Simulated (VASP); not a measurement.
NiSe2:

```
Ni Se
1.0
     0.00000    2.94802    2.94802
     2.94802    0.00000    2.94802
     2.94802    2.94802    0.00000
Ni Se
1 2
Direct
  0.00000 0.00000 0.00000
  0.25000 0.25000 0.25000
  0.75000 0.75000 0.75000
```

The cell comes from a database or a generator and needn't be the stable form of this composition.

Base run:

```yaml
Program: VASP 6.6.1
Functional: PBE
Potentials_or_basis: VASP PAW PBE potentials, release 64 (Ni, Se)
Cutoff: 520 eV
k_mesh: 6 × 6 × 6
Occupations: gaussian, width 0.05 eV
Spin: collinear spin, random start
Starting_moments: "[-1.02, 0.0, 0.0] μB"
Hubbard_terms: Ni d U = 8 eV
```

Its results: band gap on the k mesh none (metal or under the smearing width); pressure 4.9 GPa.

**Question.** The run is repeated on the same cell with these changes: spin from collinear spin, random start to no spin polarisation; further incar settings from ALGO = Normal; EDIFF = 1e-06 to ALGO = Normal; EDIFF = 1e-07; NBANDS = 18. What comes out?

**Answer.** Band gap on the k mesh none (metal or under the smearing width); pressure 2.0 GPa.

Caveats: a cell with one magnetic atom can't hold antiferromagnetic order, which such compounds often take (some runs); U without spin polarisation on a metal has little footing (some runs).

Of two timed runs behind this (PBE+U single point; inputs of 3 atoms), the shorter took 42 s of wall time and the longer 86 s, on one MPI rank of AMD EPYC 7571. Launch command: `mpirun -np 1 vasp_std > vasp.out`. The hosts were shared with other jobs, which can slow a run.
